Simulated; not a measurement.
This guess for Be3ZnSe4 is about to be relaxed.

```xyz
8
Lattice="3.6900 0.0000 0.0000 0.0000 3.6900 0.0000 0.0000 0.0000 10.4400" Properties=species:S:1:pos:R:3 pbc="T T T"
Be    1.8450    1.8450    7.8300
Be    0.0000    0.0000    5.2200
Be    1.8450    1.8450    2.6100
Zn    0.0000    0.0000    0.0000
Se    0.0000    1.8450    9.0306
Se    1.8450    0.0000    6.5250
Se    1.8450    0.0000    1.4094
Se    0.0000    1.8450    3.9150
```

Theory: DFT PBE, scalar-relativistic, plane waves, PAW. Cutoff 420 eV, Gaussian smearing, Γ-centred meshes. Cell and atoms relax first on a coarse mesh, the cell is then made exact in the group found at 0.06 to 0.08 Å, and last on a converged mesh; the steps can't lower the symmetry of their start. No spin polarisation.

A guess keeps its type if space group and coordination stay and the shape of the cell changes little (axis ratios within about 15 %, angles within 6°); the volume may change.

**Question.** Will the relaxed cell still be of the starting type?

**Answer.** It keeps its type. The symmetry stays P-4m2 (No. 115). The volume per atom grows by 5.8 %, from 17.8 to 18.8 Å³. The shortest distance goes from 2.20 Å (Be–Se) to 2.25 Å (Be–Se). The ratio c/a of the conventional cell changes by a factor of 1.01. Counting neighbours within 15 % of an atom's shortest distance, the start has Be 4, Se 4, Zn 4 and the end Be 4, Se 4, Zn 4.

The last run used a 6×6×2 mesh (in the run's order of axes) for its 8-atom cell and Gaussian smearing of 0.02 eV. A structure relaxed within its symmetry needn't be a true minimum.

Run times: of two of the runs behind this (PBE cell relaxation; inputs of 8 atoms), the shorter took 9.6 s of wall time and the longer 26 s, on one thread of Intel Xeon 6975P-C (Granite Rapids). Launch command: `dft run input.yaml --threads 1 --pin off --max-ram 2560MiB --backend cpu --events-out ev --progress --plain --runs-dir out`. The hosts were shared, and the program was a development build.
